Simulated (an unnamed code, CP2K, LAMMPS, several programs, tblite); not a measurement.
Energy against volume for an ordered 4-atom cell of SiGe on the diamond lattice (Pmma), at fixed shape and fractional coordinates, computed by several methods (PBE and r2SCAN, where shown, with plane waves in the unnamed code); the cell shown is that of r2SCAN. With free coordinates or axes held, a curve is too stiff, and on another method's shape its minimum isn't the method's own volume. It is orthorhombic, Pmma (No. 51); a = 3.925 Å, b = 3.931 Å, c = 5.537 Å in the conventional setting, 21.36 Å³ an atom. Si has 2 Si at 2.37 Å and 2 Ge at 2.40 Å; Ge has 2 Si at 2.40 Å and 2 Ge at 2.44 Å. The calculation is spin-unpolarised, and the structure need not be a phase that has been made. Energies count from each curve's lowest point; fits are third-order Birch-Murnaghan.

```xyz
4
Lattice="3.9253 0.0000 0.0000 0.0000 3.9306 0.0000 0.0000 0.0000 5.5369" Properties=species:S:1:pos:R:3 pbc="T T T"
Si    2.9440    0.0000    4.8724
Si    0.9813    0.0000    0.6645
Ge    0.9813    1.9653    2.0452
Ge    2.9440    1.9653    3.4916
```

Problem. SiCGe.tersoff (LAMMPS), on the shape of its own relaxed cell, gives
```csv
V (Å³/atom),E (meV/atom)
19.998,23.01
20.636,5.44
21.275,0.00
21.913,4.89
22.551,18.58
```
What equilibrium volume and bulk modulus follow?

Solution. V₀ = 21.27 Å³ an atom and B₀ = 86 GPa.

light PBE (260 eV and a coarse mesh), on the shape of the cell shown:
```
V (Å³/atom)  E (meV/atom)
     19.648        137.15
     20.502         58.67
     21.357          0.00
     22.211         10.85
     23.065         22.48
     23.919         12.21
```
The points scatter about the fit by more than 0.3 meV an atom, since at so low a cutoff the number of plane waves jumps with the volume, so no fit is quoted.

Problem. PBE/SZV (CP2K), on the shape of the cell shown, gives

| V (Å³/atom) | E (meV/atom) |
| --- | --- |
| 18.794 | 159.44 |
| 20.075 | 47.38 |
| 21.357 | 0.00 |
| 22.638 | 0.13 |
| 23.919 | 35.05 |

What equilibrium volume and bulk modulus follow?

Solution. V₀ = 21.98 Å³ an atom and B₀ = 87 GPa.

GFN1-xTB (tblite), on the shape of the cell shown, as a cluster of 72 atoms at the zone centre:
```csv
V (Å³/atom),E (meV/atom)
18.794,314.33
20.075,137.26
21.357,40.94
22.638,0.53
23.919,0.00
```
This method gives a far smaller gap than DFT in a full basis, or none.
V₀ = 23.29 Å³ an atom and B₀ = 74 GPa. The lowest point lies at an end of the range, so the fit is barely bracketed.

Problem. r2SCAN, on the shape of its own relaxed cell, gives

| V (Å³/atom) | E (meV/atom) |
| --- | --- |
| 20.075 | 22.73 |
| 20.716 | 5.36 |
| 21.357 | 0.00 |
| 21.997 | 4.82 |
| 22.638 | 18.28 |

What equilibrium volume and bulk modulus follow?

Solution. V₀ = 21.36 Å³ an atom and B₀ = 85 GPa.

Spin-orbit coupling is left out.

Wall time of the runs, where recorded: PBE single point in the unnamed code (6 runs, 4 atoms), 0.2 to 0.26 s each on 2 threads; r2SCAN single point in the unnamed code (5 runs, 4 atoms), 1.8 to 2.1 s each on 2 threads. They ran on AMD EPYC 9R45 (Zen 5). The times give a sense of scale. The hosts were shared, and the unnamed code was a development build.
